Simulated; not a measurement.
An input:

```yaml
crystal:
  lattice:
    - [14.0, 0.0, 0.0]
    - [0.0, 14.4, 0.0]
    - [0.0, 0.0, 14.8]
  atoms:
    - { symbol: Ge, position: [0.5, 0.5, 0.5], spin: 0.01 }
  symmetry: { detect: false, time_reversal: true }
hamiltonian:
  xc: r2scan
  pseudopotentials:
    kind: paw
    paw:
      Ge: "pseudopotentials/Ge.paw"
basis:
  ecutwfc: 500
  fft_grid_basis: typed
kpoints:
  mp_grid: { grid: [1, 1, 1], shift: [0, 0, 0] }
magnetization:
  spin_polarized: true
scf:
  occupations: { method: fermi_dirac, width: 0.01 }
```

Terminal output

```
Engine: dft, x86_64-unknown-linux-gnu
Pseudopotentials: kind: paw
Pseudopotential: Ge, paw, valence charge 14, recommended cutoff 500 eV (meta_gga) 
Functional definition: r2SCAN
  parameter k0 = 0.174
  parameter k1 = 0.065
  parameter a1 = 4.9479
  exchange = r2scan_x(k0 = k0, k1 = k1, a1 = a1)
  correlation = r2scan_c
Crystal: 1 atoms, lattice volume = 2983.680 Å³
Basis set: ecut = 500 eV, 75747 PW (Γ), exchange–correlation on 432×432×432 points (64 copies of the dense FFT grid, shifted against one another)
Bands: 12, of which v1, the nominal top of the filled ones, is band 7 counted from 1 (6 counted from 0)
Symmetry: 1 space group operations
k-points: 1
Non-local potential: Ge, projectors of the file, l = 0: 2, l = 1: 2, l = 2: 3, l = 3: 1
PAW form: soft (Blöchl's): semilocal exchange-correlation on the pseudo side does not see the compensation charge
PAW frozen core: Ge, regenerated for the run's functional (the file was generated under x = pbe(κ = 0.804, μ = 0.2195149727645171), c = pbe(β = 0.06672455060314922))
PAW one-centre angular grid: Ge, 590 points (default); XC on 160 Gauss nodes
Initial density: superposition of atomic densities (neutral atoms: chi_scale 0, normalization atom)
Starting moments: Σ|m| = 0.01 μB on 1 of 1 site
Initial wavefunctions: pseudopotential atomic-orbital guess
Functional: x = r2scan, c = r2scan; τ floored in thin density (d = 2e-4 eV/Å³)
iter 1 solved again at ethr=2.44e-5 eV; its pass at ethr=3.10e-3 eV (dr2=3.42e-3 eV) is discarded
SCF iter   1: F=—  HF=-4297.843467 eV  |F-HF|=—  |Δ(HF+E_count)|=         —  Δρ=4.60e-4 (↑3.99e-4 ↓4.60e-4)  dr2=2.97e-3  dr2_τ=5.12e-5  dr2_m=3.17e-3  M=0.227 μB ∫|m|=0.227 μB  β_m=1.00  ethr=2.44e-5  ⟨swp⟩=5.0  Hψ=190  notcnv=0
spin=Collinear: Resta preconditioning applied to the charge; magnetization (m = ρ↑ − ρ↓) channel mixes plain (no charge-response kernel on spin).
SCF iter   2: F=—  HF=-4298.026491 eV  |F-HF|=—  |Δ(HF+E_count)|=   1.83e-1  Δρ=2.76e-3 (↑2.76e-3 ↓2.74e-3)  dr2=7.88e-4  dr2_τ=2.73e-3  dr2_m=2.06e-1  M=2.000 μB ∫|m|=2.000 μB  β_m=1.00  ethr=2.12e-5  ⟨swp⟩=4.5  Hψ=59  notcnv=0  κ⁻¹=1.0e0(r=1)
SCF iter   3: F=—  HF=-4298.853691 eV  |F-HF|=—  |Δ(HF+E_count)|=   8.27e-1  Δρ=2.13e-4 (↑2.09e-4 ↓2.13e-4)  dr2=3.25e-3  dr2_τ=4.79e-6  dr2_m=1.03e-3  M=2.000 μB ∫|m|=2.000 μB  β_m=1.00  ethr=5.63e-6  ⟨swp⟩=8.0  Hψ=124  notcnv=0  defer=3  κ⁻¹=4.1e-1(r=2)
SCF iter   4: F=—  HF=-4298.852399 eV  |F-HF|=—  |Δ(HF+E_count)|=   1.29e-3  Δρ=1.45e-4 (↑1.45e-4 ↓6.91e-5)  dr2=4.10e-3  dr2_τ=1.63e-6  dr2_m=8.81e-5  M=2.000 μB ∫|m|=2.000 μB  β_m=1.00  ethr=5.63e-6  ⟨swp⟩=7.0  Hψ=71  notcnv=0  defer=2  κ⁻¹=1.2e-1(r=3)
SCF iter   5: F=—  HF=-4298.854845 eV  |F-HF|=—  |Δ(HF+E_count)|=   2.45e-3  Δρ=8.70e-4 (↑8.70e-4 ↓7.11e-5)  dr2=4.00e-2  dr2_τ=1.32e-5  dr2_m=4.82e-3  M=2.000 μB ∫|m|=2.000 μB  β_m=1.00  ethr=5.63e-6  ⟨swp⟩=3.5  Hψ=43  notcnv=0  defer=2  κ⁻¹=1.2e-4(r=4)
...
SCF iter  41: F=—  HF=-4299.020353 eV  |F-HF|=—  |Δ(HF+E_count)|=   1.88e-3  Δρ=3.68e-4 (↑3.68e-4 ↓1.73e-4)  dr2=1.41e-2  dr2_τ=4.63e-6  dr2_m=2.78e-4  M=2.000 μB ∫|m|=2.013 μB  β_m=1.20  ethr=1.54e-7  ⟨swp⟩=6.5  Hψ=74  notcnv=0  defer=2  κ⁻¹=1.0e0(r=1)
SCF iter  42: F=-4299.023429 eV  HF=-4299.005392 eV  |F-HF|=1.80e-2  |Δ(HF+E_count)|=   1.50e-2  Δρ=4.67e-4 (↑4.67e-4 ↓2.76e-4)  dr2=2.07e-2  dr2_τ=5.80e-5  dr2_m=1.03e-3  M=2.000 μB ∫|m|=2.013 μB  β_m=1.20  ethr=1.54e-7  ⟨swp⟩=8.0  Hψ=93  notcnv=0  defer=2  κ⁻¹=4.2e-1(r=2)
SCF iter  43: F=-4299.023688 eV  HF=-4299.008932 eV  |F-HF|=1.48e-2  |Δ(HF+E_count)|=   3.54e-3  Δρ=5.82e-4 (↑5.82e-4 ↓2.77e-4)  dr2=3.04e-2  dr2_τ=6.69e-4  dr2_m=1.29e-3  M=2.000 μB ∫|m|=2.015 μB  β_m=1.20  ethr=1.54e-7  ⟨swp⟩=9.0  Hψ=116  notcnv=0  defer=2
Mixer restart at iter 43: flushing history
SCF iter  44: F=-4299.023926 eV  HF=-4299.019722 eV  |F-HF|=4.20e-3  |Δ(HF+E_count)|=   1.08e-2  Δρ=5.76e-4 (↑5.76e-4 ↓2.68e-4)  dr2=3.31e-2  dr2_τ=1.09e-5  dr2_m=6.72e-4  M=2.000 μB ∫|m|=2.012 μB  β_m=1.20  ethr=1.54e-7  ⟨swp⟩=8.5  Hψ=106  notcnv=0  defer=2  κ⁻¹=1.0e0(r=1)
SCF iter  45: F=-4299.023920 eV  HF=-4299.019709 eV  |F-HF|=4.21e-3  |Δ(HF+E_count)|=   1.36e-5  Δρ=5.77e-4 (↑5.77e-4 ↓2.68e-4)  dr2=3.32e-2  dr2_τ=1.10e-5  dr2_m=6.73e-4  M=2.000 μB ∫|m|=2.012 μB  β_m=1.20  ethr=1.54e-7  ⟨swp⟩=1.5  Hψ=36  notcnv=0  defer=2  κ⁻¹=1.0e0(r=1)
SCF iter  46: F=-4299.021782 eV  HF=-4298.994059 eV  |F-HF|=2.77e-2  |Δ(HF+E_count)|=   2.56e-2  Δρ=6.84e-4 (↑6.84e-4 ↓3.41e-4)  dr2=4.16e-2  dr2_τ=9.11e-4  dr2_m=2.21e-3  M=2.000 μB ∫|m|=2.013 μB  β_m=1.20  ethr=1.54e-7  ⟨swp⟩=9.0  Hψ=96  notcnv=0  defer=2  κ⁻¹=7.9e-1(r=2)
SCF iter  47: F=-4299.023401 eV  HF=-4299.005308 eV  |F-HF|=1.81e-2  |Δ(HF+E_count)|=   1.12e-2  Δρ=6.71e-4 (↑6.71e-4 ↓3.33e-4)  dr2=4.75e-2  dr2_τ=5.71e-4  dr2_m=9.75e-4  M=2.000 μB ∫|m|=2.014 μB  β_m=1.20  ethr=1.54e-7  ⟨swp⟩=7.5  Hψ=113  notcnv=0  defer=3  κ⁻¹=2.1e-1(r=3)
SCF iter  48: F=-4299.015762 eV  HF=-4298.968434 eV  |F-HF|=4.73e-2  |Δ(HF+E_count)|=   3.69e-2  Δρ=7.48e-4 (↑7.48e-4 ↓4.21e-4)  dr2=4.29e-2  dr2_τ=5.26e-4  dr2_m=4.02e-3  M=2.000 μB ∫|m|=2.021 μB  β_m=1.20  ethr=1.54e-7  ⟨swp⟩=7.5  Hψ=101  notcnv=0  defer=2
Mixer restart at iter 48: flushing history
SCF iter  49: F=-4299.021950 eV  HF=-4299.010689 eV  |F-HF|=1.13e-2  |Δ(HF+E_count)|=   4.23e-2  Δρ=7.02e-4 (↑7.02e-4 ↓3.17e-4)  dr2=4.91e-2  dr2_τ=1.80e-5  dr2_m=1.06e-3  M=2.000 μB ∫|m|=2.013 μB  β_m=1.20  ethr=1.54e-7  ⟨swp⟩=8.5  Hψ=118  notcnv=0  defer=2  κ⁻¹=1.0e0(r=1)
SCF iter  50: F=-4299.021795 eV  HF=-4299.010338 eV  |F-HF|=1.15e-2  |Δ(HF+E_count)|=   3.51e-4  Δρ=7.06e-4 (↑7.06e-4 ↓3.18e-4)  dr2=4.97e-2  dr2_τ=1.79e-5  dr2_m=1.07e-3  M=2.000 μB ∫|m|=2.013 μB  β_m=1.20  ethr=1.54e-7  ⟨swp⟩=3.0  Hψ=47  notcnv=0  defer=2  κ⁻¹=1.0e0(r=1)
SCF iter  51: F=-4299.021739 eV  HF=-4298.983666 eV  |F-HF|=3.81e-2  |Δ(HF+E_count)|=   2.67e-2  Δρ=7.64e-4 (↑7.64e-4 ↓4.37e-4)  dr2=5.50e-2  dr2_τ=9.82e-3  dr2_m=2.73e-3  M=2.000 μB ∫|m|=2.012 μB  ethr=1.54e-7  ⟨swp⟩=9.5  Hψ=107  notcnv=0  defer=2
Mixer restart at iter 51: flushing history
iter 52 has the input of iteration 44 again, and its energy change is against the last iteration that had it
SCF iter  52: F=-4299.023924 eV  HF=-4299.019720 eV  |F-HF|=4.20e-3  |Δ(HF+E_count)|=   1.85e-6  Δρ=5.76e-4 (↑5.76e-4 ↓2.68e-4)  dr2=3.32e-2  dr2_τ=1.10e-5  dr2_m=6.72e-4  M=2.000 μB ∫|m|=2.012 μB  ethr=1.54e-7  ⟨swp⟩=1.0  Hψ=227  notcnv=0
Mixer restart at iter 52: flushing history
iteration 52: the SCF's residuals had fallen too slowly under its mixing. It goes on by minimising its free energy, and can end on another state than longer mixing would; under `scf.algorithm: density_mixing` no SCF does so, but by `scf.convergence.dm_fallback`
SCF iter  53: F=—  HF=-4299.026413 eV  |F-HF|=—  |Δ(HF+E_count)|=   6.69e-3  Δρ=5.82e-5 (↑5.82e-5 ↓3.22e-5)  dr2=1.49e-4  dr2_τ=1.12e-6  dr2_m=1.51e-5  M=2.000 μB ∫|m|=2.012 μB  ethr=1.54e-7  ⟨swp⟩=11.0  Hψ=306  notcnv=0
SCF iter  54: F=—  HF=-4299.027014 eV  |F-HF|=—  |Δ(HF+E_count)|=   6.01e-4  Δρ=1.24e-5 (↑1.24e-5 ↓9.76e-6)  dr2=1.72e-5  dr2_τ=1.72e-8  dr2_m=3.77e-7  M=2.000 μB ∫|m|=2.012 μB  ethr=1.54e-7  ⟨swp⟩=8.5  Hψ=176  notcnv=0
SCF iter  55: F=—  HF=-4299.027006 eV  |F-HF|=—  |Δ(HF+E_count)|=   7.99e-6  Δρ=2.38e-6 (↑2.38e-6 ↓9.72e-7)  dr2=4.70e-7  dr2_τ=1.24e-9  dr2_m=2.72e-8  M=2.000 μB ∫|m|=2.012 μB  ethr=1.23e-7  ⟨swp⟩=7.0  Hψ=130  notcnv=0
```

The run was cut off at its time limit.

Run time: the run behind this was stopped at its time limit after 20 min of wall time on 4 threads of Intel Xeon Platinum 8259CL (Skylake/Cascade Lake). Launch command: `dft run input.yaml --threads 4 --pin off --max-ram 10240MiB --backend cpu --events-out ev --progress --plain --runs-dir out`. The host was shared with other jobs. The program was a development build.
